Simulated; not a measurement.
Free-standing sheet of SnSeS (a trial structure of the 1T type), cell area 12.147 Å²:

```
CELL_PARAMETERS angstrom
3.74512 0.00000 0.00000
-1.87256 3.24337 0.00000
0.00000 0.00000 32.00000
ATOMIC_POSITIONS crystal
Sn 0.00000 0.00000 0.50164
S 0.33333 0.66667 0.54737
Se 0.66667 0.33333 0.45100
```

Theory: DFT PBE+D3(BJ), scalar-relativistic, plane waves, PAW. Settings: cutoff 420 eV, Γ-centred mesh 9×9×1 on the computed 3-atom cell, Gaussian smearing of 0.02 eV; no spin polarisation. The sheet is isolated along c (Coulomb cut-off).

In an external field along +c, atoms held, its energy changes by -2.265 meV a cell at +0.2 V/Å and by -11.291 meV at −0.2 V/Å.

Task: What dipole and polarisability along c does the sheet have?

Result: ΔE = −pF − αF²/2. The odd part gives p = −[ΔE(+F) − ΔE(−F)]/(2F) = -0.0226 e·Å a cell (-0.108 D; the two faces differ). The even part gives α = −[ΔE(+F) + ΔE(−F)]/F² = 0.3389 e·Å²/V.

Task: What thickness does that polarisability stand for?

Result: α/(ε0·A) = 0.3389 × 180.95/12.147 = 5.05 Å. For a slab of thickness t and dielectric constant ε this equals t(1 − 1/ε), so it is the thickness over which the sheet would screen the field wholly.

Task: Predict the energy change at +0.35 V/Å.

Result: −p·0.35 − α·0.35²/2 = -12.86 meV; the calculation gives -12.87 meV, so the response is still linear.

Cost: 4 timed runs behind this (PBE+D3(BJ) single point; inputs of 3 atoms) took 24 to 63 s of wall time each, on one thread (processor not recorded). The program was a development build.
